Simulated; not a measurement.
**Two states of CrN**

```xyz
4
Lattice="4.1304 2.0652 2.0652 2.0652 4.1304 2.0652 2.0652 2.0652 4.1304" Properties=species:S:1:pos:R:3 pbc="T T T"
Cr    0.0000    0.0000    0.0000
Cr    4.1304    4.1304    4.1304
N     2.0652    2.0652    2.0652
N     6.1956    6.1956    6.1956
```

The numbers come from plane-wave PAW DFT: PBE, with U_eff = 2.73 eV on Cr d (all-electron-ortho-atomic projectors), 420 eV, 7×7×7 Γ-centred k points, fermi-dirac occupations (width 0.1 eV). Nothing was relaxed.

State A: Cr1 up, Cr2 up (collinear spin). State B: Cr1 up, Cr2 down (collinear spin).

Which state is lower, and how do they differ?

State B is lower by 94.7 meV an atom at zero smearing; in free energy at this smearing B lies -91.7 meV an atom from A.

| state | free energy (meV/atom) | largest moment in a small sphere (μB) | net moment (μB/cell) | gap on mesh (eV) | pressure (GPa) | largest force (eV/Å) |
| --- | --- | --- | --- | --- | --- | --- |
| A | 91.7 | 2.52 | 5.94 | metal | 20.5 | 0.00 |
| B | 0.0 | 2.43 | 0.00 | 0.57 | 14.7 | 0.00 |

Origin: a known structure type with other elements, at an estimated volume, so it need not be a known compound. Caveats: atoms or cell far from equilibrium; another magnetic order, which this cell may not hold, can open a gap; the k mesh is coarse if the cell is a metal.

Timing: of two timed runs behind this (inputs of 4 atoms), the shorter took 48 s of wall time and the longer 59 s, on one thread (processor not recorded). The program was a development build.
